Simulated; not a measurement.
**EuF2: what a change of basis.ecutwfc, scf.mixing.preconditioner does**

All numbers are calculated (PBEsol+U (Eu 6 eV), collinear spin, no spin-orbit coupling; PAW set soft_2, 420 eV, k-mesh 2×2×2), not measured. These are the settings of the reference run.

Cell:

```
cell
1.0
     5.7963    0.0000   -5.7963
     0.0000    5.7963   -5.7963
     5.7963    5.7963    0.0000
Eu F
8 16
Direct
  0.5000 0.0000 0.0000
  0.5000 0.0000 0.5000
  0.5000 0.5000 0.0000
  0.5000 0.5000 0.5000
  0.0000 0.0000 0.0000
  0.0000 0.0000 0.5000
  0.0000 0.5000 0.0000
  0.0000 0.5000 0.5000
  0.3750 0.3750 0.3750
  0.3750 0.3750 0.8750
  0.3750 0.8750 0.3750
  0.3750 0.8750 0.8750
  0.8750 0.3750 0.3750
  0.8750 0.3750 0.8750
  0.8750 0.8750 0.3750
  0.8750 0.8750 0.8750
  0.1250 0.1250 0.1250
  0.1250 0.1250 0.6250
  0.1250 0.6250 0.1250
  0.1250 0.6250 0.6250
  0.6250 0.1250 0.1250
  0.6250 0.1250 0.6250
  0.6250 0.6250 0.1250
  0.6250 0.6250 0.6250
```

The reference run of this cell is solved again as a single point with these keys changed:

| key | reference run | changed run |
| --- | --- | --- |
| basis.ecutwfc | 420 | 250 eV |
| scf.mixing.preconditioner | not typed | kerker_dos |

**Question.** How does the changed run end?

**Answer.** 

| quantity | reference run | changed run |
| --- | --- | --- |
| energy, changed less reference (meV an atom) | 0 | 2352.2 |
| pressure (GPa) | 0.0 | -0.9 |
| largest force (eV/Å) | 0.00 | 0.00 |
| gap on the mesh (eV) | 2.30 | 2.57 |
| moment of the cell (μB) | 56.00 | 56.00 |

The energy moves by 2352 meV an atom (56.45 eV for the cell). It took 14 iterations.

Caveats: the reference run: open f or d shells may hold a state above the lowest; a single point, atoms not relaxed again; semilocal functionals make gaps too small and can close them; the changed cutoff lies under the advised one, so the shift is an error of the basis.

Cost: 4 timed runs behind this (inputs of 3 to 24 atoms) took 4.1 to 18 s of wall time each, on 8 threads of AMD EPYC 7R43 (Zen 3). Of these: PBEsol+U cell relaxation (3 atoms), 11 s; PBEsol+U single point (24 atoms), 18 s. Launch command: `dft run input.yaml --threads 8 --pin off --max-ram 14336MiB --backend cpu --events-out ev --progress --plain --runs-dir out`. This isn't a like-for-like benchmark. The hosts were shared, and the program was a development build.
